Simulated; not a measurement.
# Structures of K3S2: which is lowest?

Plane-wave DFT with scalar-relativistic PAW potentials, cutoff 420 eV, Γ-centred meshes chosen by cell and gap, Gaussian smearing with energies taken to zero width. Every cell was relaxed (cell and atoms) in a run of its own, within the symmetry of its start. Functional: PBE.

Relaxed structures (starts from databases or built by putting these elements on another compound's sites):
A. R32, 5 atoms in the computed cell, a = 7.568 Å, c = 11.900 Å; sites (symmetry × multiplicity) K .2 × 9, S 3. × 6; start: built
B. R-3c, 10 atoms in the computed cell, a = 8.790 Å, c = 14.086 Å; sites (symmetry × multiplicity) K .2 × 18, S 3. × 12; start: built

Q: Rank them by energy. Could pressure change the order?

A:
| structure | group | E − E(lowest) (meV/atom) | V (Å³/atom) | gap on mesh (eV) |
| --- | --- | --- | --- | --- |
| B | R-3c | 0.0 | 31.42 | 0.00 |
| A | R32 | 59 | 39.35 | 0.00 |

B is lowest, 59 meV/atom under A. The lowest is also the densest of these, so pressure wouldn't bring one of the others in at first order. Other structures may lie lower than all of these, and vibrations aren't counted.

Spin polarisation was left out, and a magnetic state may lie lower.

Cost: of two timed runs behind this (PBE cell relaxation; inputs of 5 to 10 atoms), the shorter needed 34 s of wall time and the longer 55 s, on one thread of Intel Xeon Platinum 8488C (Sapphire Rapids). The hosts were shared with other jobs. The program was a development build.
